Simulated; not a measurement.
Cu Kα1 powder pattern (kinematic, no thermal factors).
2θ (°) (relative intensity): 15.09 (12), 21.40 (12), 26.29 (100), 30.45 (18), 34.14 (9), 37.52 (6), 43.59 (59), 46.39 (4), 49.06 (3), 51.62 (44), 54.10 (5), 56.50 (1), 58.84 (3), 63.35 (9), 65.54 (2), 67.70 (1), 69.81 (17), 71.91 (6), 73.97 (2), 80.06 (19), 84.05 (2), 86.03 (13), 89.98 (1)

The pattern is computed from a structure relaxed with DFT PBE, scalar-relativistic, plane waves, PAW. No spin polarisation. Its elements are Cd, Mg, S.

**Question.** Give the structure.

**Answer.** MgCd3S4.
Space group P-43m (No. 215). a = 5.867 Å, b = 5.867 Å, c = 5.867 Å, α = 90.00°, β = 90.00°, γ = 90.00°
| atom | site | symmetry | x | y | z |
| --- | --- | --- | --- | --- | --- |
| Mg | 1b | -43m | 0.5000 | 0.5000 | 0.5000 |
| Cd | 3d | -42.m | 0.0000 | 0.0000 | 0.5000 |
| S | 4e | .3m | 0.7435 | 0.7435 | 0.7435 |

A pattern alone doesn't exclude other cells with like lines; this is the one computed.

The structure comes from a generated guess; another structure or a mixture of phases may lie lower.

Wall times with 8 atoms in the input, where recorded: PBE cell relaxation, 25 s; PBE single point, 94 s. They ran on one thread of AMD EPYC 9R45 (Zen 5). This isn't a like-for-like benchmark. The hosts were shared, and the program was a development build.
